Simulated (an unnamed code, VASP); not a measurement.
# One calculation of MgTe2, two programs

Contents of INCAR:

```
SYSTEM = MgTe2
PREC = Accurate
ENCUT = 520
EDIFF = 1E-6
ISMEAR = -1
SIGMA = 0.05
LREAL = .FALSE.
LASPH = .TRUE.
NELM = 60
ALGO = Fast
ISIF = 2
LWAVE = .FALSE.
LCHARG = .FALSE.
GGA = PE
NBANDS = 14
```

File KPOINTS:

```
regular mesh
0
G
  6 6 7
  0 0 0
```

The input POSCAR:

```
MgTe2
1.0
    4.6869400000      0.0468694000      0.0000000000
    0.0468694000      4.6869400000      0.0000000000
    0.0000000000      0.0000000000      4.1728300000
Mg Te
1 2
Direct
    0.5000000000      0.5000000000      0.5000000000
    0.0000000000      0.5000000000      0.0000000000
    0.5000000000      0.0000000000      0.0000000000
```

File input.yaml:

```yaml
crystal:
  lattice:
    - [4.68694, 0.0468694, 0.0]
    - [0.0468694, 4.68694, 0.0]
    - [0.0, 0.0, 4.17283]
  atoms:
    - { symbol: Mg, position: [0.5, 0.5, 0.5] }
    - { symbol: Te, position: [0.0, 0.5, 0.0] }
    - { symbol: Te, position: [0.5, 0.0, 0.0] }
hamiltonian:
  xc: pbe
  pseudopotentials: { kind: paw }
kpoints:
  mp_grid: { grid: [6, 6, 7] }
scf:
  occupations: { method: fermi_dirac, width: 0.05 }
output:
  forces: true
  stress: true
  eigenvalues: true
```

Change from the starting cell: strain = 0.02.

Alike in both runs: task single point; functional PBE; k mesh 6 × 6 × 7; occupations fermi-dirac, width 0.05 eV; no spin polarisation.

```csv
,VASP,unnamed code
version,VASP 6.6.1,unnamed code
potentials or method,"VASP PAW PBE potentials, release 64 (Mg, Te)",unnamed-code PAW
plane-wave cutoff (eV),520,420
valence electrons in the cell,14,42
```

|  | VASP | unnamed code | unnamed code less VASP |
| --- | --- | --- | --- |
| gap on the k mesh at the Fermi level (eV) | none | none | - |
| pressure (GPa) | 0.0 | 0.0 | +0.05 |
| largest component of the traceless stress (GPa) | 0.12 | 0.12 | -0.001 |

A gap of «none» marks a metal or a gap that the smearing closes. The two sets of potentials don't hold the same shells in valence.

The runs have no spin-orbit coupling, so splittings on Te are missing.

How long it took:

|  | VASP | unnamed code |
| --- | --- | --- |
| wall time | not given | 2.8 s |
| run on | 1 core | 2 threads |
| processor | Intel Xeon Platinum 8375C (Ice Lake) | Arm Neoverse V2 |
| launch command | `mpirun -np 1 vasp_std > vasp.out` | `dft run input.yaml --threads 2 --pin off --max-ram 5632MiB --backend cpu --events-out ev --progress --plain --runs-dir out` |

Each run was timed once on a host shared with other jobs, which can slow it. A run may also have computed things that aren't shown. The unnamed code was a development build. These times show the scale of the cost.
